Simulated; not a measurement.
Computed with an electronic-structure code, DFT PBE, scalar-relativistic, plane waves, PAW. All cells share a 420 eV cutoff and Γ-centred k meshes spaced at most about 0.3 Å⁻¹ (2π included). No spin polarisation in the final relaxations.

Temperature and zero-point effects are left out. All come from trial cells, and lower structures may exist.

Question: Order these relaxed structures of Li2O by energy, lowest first, with the energy over the lowest of them.
A. Space group Cmme (No. 67), orthorhombic, a = 6.904 Å, b = 11.568 Å, c = 5.721 Å. Around Li on a site of symmetry 2/m lie 2 O at 1.87 Å; Li on a site of symmetry m has 2 O at 1.78–1.82 Å and 2 Li at 2.51 Å; Li on a site of symmetry 222 is surrounded by 2 O at 1.73 Å and 4 Li at 2.51 Å; around O on a site of symmetry mm2 lie 4 Li at 1.78–1.87 Å; 1 more site not described.
B. Space group Fd-3m (No. 227), cubic, a = 8.235 Å. Around Li lie 2 O at 1.78 Å; around O lie 4 Li at 1.78 Å.
C. Space group R32 (No. 155), trigonal, a = 9.351 Å, c = 8.794 Å. Around Li on its first site lie 2 O at 1.78 Å; Li on its second site has 2 O at 1.79 Å and 2 Li at 2.57 Å; around O lie 4 Li at 1.78–1.79 Å.

Answer: B (0 meV/atom), C (38 meV/atom), A (93 meV/atom). Forms: B anti-beta-cristobalite type, Fd-3m; C R32; A Cmme. Counting O atoms around Li (those within 1.25 times the shortest such distance or 1.15 times the sum of covalent radii): B has Li 2; C has Li 2; A has Li 2.

Cells relaxed within their symmetry can be saddle points. The part of the Crystallography Open Database at hand lists Li2O in space groups No. 166, 225; no cell shown has one of them. Some types were kept out of the candidates beforehand, so the set may lack a known form.

Run times: 3 of the runs behind this (PBE cell relaxation; inputs of 6 to 12 atoms) took 7.2 s to 2.1 min of wall time each, on one thread of Arm Neoverse V1. Launch command: `dft run input.yaml --threads 1 --pin off --max-ram 2560MiB --backend cpu --events-out ev --progress --plain --runs-dir out`. The hosts were shared, and the program was a development build.
